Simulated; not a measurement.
These are results of an electronic-structure code, DFT PBE, scalar-relativistic, plane waves, PAW, not measurements. Settings: cutoff 420 eV, Γ-centred meshes spaced at most about 0.3 Å⁻¹, and about 0.25 Å⁻¹ or finer for metals (2π included), Gaussian smearing. Spin is collinear in cells that carry moments; the others ran without spin or lost their moments.

Each guess is relaxed in cell and atoms at zero pressure, on a coarse mesh first where it starts far from rest and then on a converged one. The steps can't lower the symmetry of the start, but it can rise. Energies are static (0 K, no zero-point motion).

Two unrelaxed guesses for MgBe2SeO2:

A.

```yaml
crystal:
  lattice:
    - [2.65092, -4.58979, 0.00000]
    - [2.65092, 4.58979, 0.00000]
    - [0.00000, 0.00000, 3.00758]
  atoms:
    - { symbol: Mg, position: [0.50000, 0.50000, 0.00000] }
    - { symbol: Be, position: [0.16696, 0.83304, 0.00000] }
    - { symbol: Be, position: [0.83304, 0.16696, 0.00000] }
    - { symbol: Se, position: [0.00000, 0.00000, 0.50000] }
    - { symbol: O, position: [0.00000, 0.50000, 0.50000] }
    - { symbol: O, position: [0.50000, 0.00000, 0.50000] }
```

B.

```yaml
crystal:
  lattice:
    - [4.51152, 0.00000, 0.00000]
    - [-2.25576, 3.90709, 0.00000]
    - [0.00000, 0.00000, 4.35624]
  atoms:
    - { symbol: Mg, position: [0.00000, 0.00000, 0.00000] }
    - { symbol: Be, position: [0.33333, 0.66667, 0.50000] }
    - { symbol: Be, position: [0.66667, 0.33333, 0.50000] }
    - { symbol: Se, position: [0.00000, 0.00000, 0.50000] }
    - { symbol: O, position: [0.33333, 0.66667, 0.00000] }
    - { symbol: O, position: [0.66667, 0.33333, 0.00000] }
```

Problem. Do they relax into the same structure? If not, which is lower?

Solution. No. A ends lower, by 1.15 eV/atom. A: Cmmm at 12.2 Å³/atom → Cmmm at 16.7 Å³/atom; B: P6/mmm at 12.8 Å³/atom → P6/mmm at 11.6 Å³/atom. The shortest distance is 1.75 Å (Be–O) in the end of A and 2.30 Å (Be–O and Mg–Se) in the end of B. The end of A holds Se–Se chains (shortest 2.54 Å); in the end of B the shortest Se–Se distance is 4.18 Å. End of A. Conventional cell: a = 4.793 Å, b = 16.509 Å, c = 2.539 Å. Mg has 2 Mg at 2.54 Å and 4 Se at 2.71 Å; Be is surrounded by 4 O at 1.75 Å; around Se lie 2 Se at 2.54 Å and 4 Mg at 2.71 Å; around O lie 4 Be at 1.75 Å. End of B. Conventional cell: a = 4.182 Å, c = 4.598 Å. Around Mg lie 2 Se at 2.30 Å and 6 O at 2.41 Å; Be is surrounded by 2 O at 2.30 Å, 3 Be at 2.41 Å and 3 Se at 2.41 Å; Se has 2 Mg at 2.30 Å and 6 Be at 2.41 Å; O is surrounded by 2 Be at 2.30 Å, 3 O at 2.41 Å and 3 Mg at 2.41 Å.

Ends held by symmetry can be saddle points. Neither end is the lowest form computed: that has space group I4/mmm (No. 139) and lies 0.41 eV/atom below the better end. Weakly bound directions are ill-defined at this level, which has no dispersion term (Cmmm), and this can change margins and order among such cells. The magnetic state reached may not be the lowest. Some candidate types were left out of the draw beforehand, so a known form may be missing.
